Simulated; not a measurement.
Structure: a 15-atom cell of La2Lu4O9 built on the B-type structure (relaxed group Cm), at its r2SCAN minimum. It is monoclinic, Cm (No. 8); a = 14.112 Å, b = 3.511 Å, c = 8.683 Å, β = 100.4° in the conventional setting, 14.11 Å³ an atom. La is surrounded by 7 O at 2.35–2.64 Å; Lu is surrounded by 6 O at 2.15–2.52 Å; La is surrounded by 7 O at 2.32–2.70 Å; Lu is surrounded by 6 O at 2.18–2.44 Å; Lu is surrounded by 7 O at 2.21–2.76 Å; Lu is surrounded by 6 O at 2.16–2.40 Å; O is surrounded by 3 Lu at 2.24–2.44 Å and 2 La at 2.53 Å; O is surrounded by 4 Lu at 2.16–2.24 Å (further sites aren't listed).

```cif
data_structure
_symmetry_space_group_name_H-M 'P 1'
_symmetry_Int_Tables_number 1
_cell_length_a 7.2710
_cell_length_b 7.2710
_cell_length_c 8.6831
_cell_angle_alpha 100.105
_cell_angle_beta 100.105
_cell_angle_gamma 27.946
_cell_volume 211.58
loop_
_atom_site_label
_atom_site_type_symbol
_atom_site_fract_x
_atom_site_fract_y
_atom_site_fract_z
_atom_site_occupancy
La1 La 0.36436 0.36436 0.51231 1
Lu1 Lu 0.63105 0.63105 0.49775 1
La2 La 0.96145 0.96145 0.18444 1
Lu2 Lu 0.29672 0.29672 0.85806 1
Lu3 Lu 0.69007 0.69007 0.13628 1
Lu4 Lu 0.02919 0.02919 0.82090 1
O1 O 0.87095 0.87095 0.72420 1
O2 O 0.16824 0.16824 0.97328 1
O3 O 0.20259 0.20259 0.62412 1
O4 O 0.53719 0.53719 0.67358 1
O5 O 0.48760 0.48760 0.36152 1
O6 O 0.49820 0.49820 0.99425 1
O7 O 0.81293 0.81293 0.00947 1
O8 O 0.81107 0.81107 0.33743 1
O9 O 0.13839 0.13839 0.29241 1
```

3 runs of a PAW code on this cell differ in the functional (and in the settings that go with it). Levels are in eV from each run's valence top; v1 is the last filled band, c1 the first empty one.

Run A, mean stress +0.5 GPa (compression positive):
```tsv
point	v4	v3	v2	v1	c1	c2
Γ	-0.42	-0.15	-0.12	-0.03	5.34	5.71
C	-0.52	-0.48	-0.35	0.00	6.00	6.37
Y₂	-0.60	-0.48	-0.32	-0.12	5.08	5.93
M₂	-0.59	-0.44	-0.23	-0.18	5.46	5.74
D	-0.44	-0.40	-0.37	-0.03	5.98	6.36
A	-0.46	-0.43	-0.17	-0.02	5.67	5.78
```

Run B, mean stress +0.5 GPa (compression positive):
```tsv
point	v4	v3	v2	v1	c1	c2
Γ	-0.42	-0.14	-0.11	-0.03	6.09	6.45
C	-0.52	-0.48	-0.35	0.00	6.76	7.12
Y₂	-0.60	-0.48	-0.32	-0.12	5.83	6.69
M₂	-0.59	-0.43	-0.23	-0.18	6.21	6.50
D	-0.44	-0.40	-0.37	-0.03	6.74	7.11
A	-0.46	-0.43	-0.17	-0.01	6.43	6.54
```

Run C, mean stress 0.0 GPa (compression positive):
```tsv
point	v4	v3	v2	v1	c1	c2
Γ	-0.35	-0.13	-0.09	-0.01	4.23	4.60
C	-0.46	-0.41	-0.33	-0.01	4.83	5.16
Y₂	-0.51	-0.41	-0.23	-0.10	3.98	4.80
M₂	-0.47	-0.35	-0.23	-0.08	4.32	4.60
D	-0.41	-0.40	-0.31	-0.06	4.83	5.17
A	-0.38	-0.36	-0.11	-0.05	4.52	4.61
```

**Question.** Match the runs to r2SCAN, HSE06, PBE0.

**Answer.** A is HSE06, B is PBE0, C is r2SCAN. In order of the gap: r2SCAN 3.98, HSE06 5.08, PBE0 5.83 eV. The stress vanishes for r2SCAN, which relaxed the cell.

Note: simulated data, non-magnetic, for a generated structure that need not be the stable one.

The runs are scalar-relativistic, without spin-orbit coupling.

The program warns that its thresholds are loose for a hybrid's stress.

The meshes of the hybrids are coarse, so their gaps aren't converged to the digits shown.

Wall times with 15 atoms in the input: r2SCAN single point, 25 s; PBE band structure, 27 s; r2SCAN relaxation, 72 s; PBE relaxation, 2 min; HSE06 single point, 2.7 min; PBE0 single point, 3 min. They ran on one NVIDIA H100 GPU, with 2 threads of AMD EPYC 7R13 (Zen 3). This isn't a like-for-like benchmark. The hosts were shared with other jobs. The program was a development build.
